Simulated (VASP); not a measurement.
Ti2C:

```
Ti C
1.0
     1.53000    0.88335    4.84667
    -1.53000    0.88335    4.84667
     0.00000   -1.76669    4.84667
Ti C
2 1
Direct
  0.74500 0.74500 0.74500
  0.25500 0.25500 0.25500
  0.00000 0.00000 0.00000
```

The cell was built by a generator and needn't be a form met in nature.

- Program: VASP 6.6.1
- Task: relaxation of cell and atoms
- Functional: PBE
- Potentials or basis: VASP PAW PBE potentials, release 64 (Ti_sv, C)
- Cutoff: 520 eV
- k mesh: 8 × 8 × 8
- Occupations: gaussian, width 0.15 eV
- Spin: no spin polarisation

At the start: pressure 2.8 GPa; volume 13.10 Å³/atom.

Task: How do energy, volume and symmetry change on relaxing?

Result: Over 6 steps the energy falls by 2.6 meV/atom and the volume is 13.25 Å³/atom (+1.1 %); space group R-3m (No. 166, to 0.05 Å).

Step by step:
```
step  energy change (eV)  largest force (eV/Å)  pressure (GPa)  volume (Å³)
   1              0.0000                0.2581            2.77        39.30
   2              0.0058                0.3464           -3.80        40.60
   3             -0.0066                0.0073           -0.62        39.82
   4             -0.0066                0.0129            0.11        39.78
   5             -0.0067                0.0102           -0.33        39.81
   6             -0.0077                0.0253            0.00        39.75
```

Final structure:
```yaml
crystal:
  lattice:
    - [1.54098, 0.88969, 4.83277]
    - [-1.54098, 0.88969, 4.83277]
    - [0.00000, -1.77937, 4.83277]
  atoms:
    - { symbol: Ti, position: [0.74536, 0.74536, 0.74536] }
    - { symbol: Ti, position: [0.25464, 0.25464, 0.25464] }
    - { symbol: C, position: [0.00000, 0.00000, 0.00000] }
```

The PBE cell relaxation behind this (3 atoms in its input) took 65 s on 2 MPI ranks of AMD EPYC 9R45 (Zen 5). The command was `mpirun -np 2 vasp_std > vasp.out`. The host was shared with other jobs.
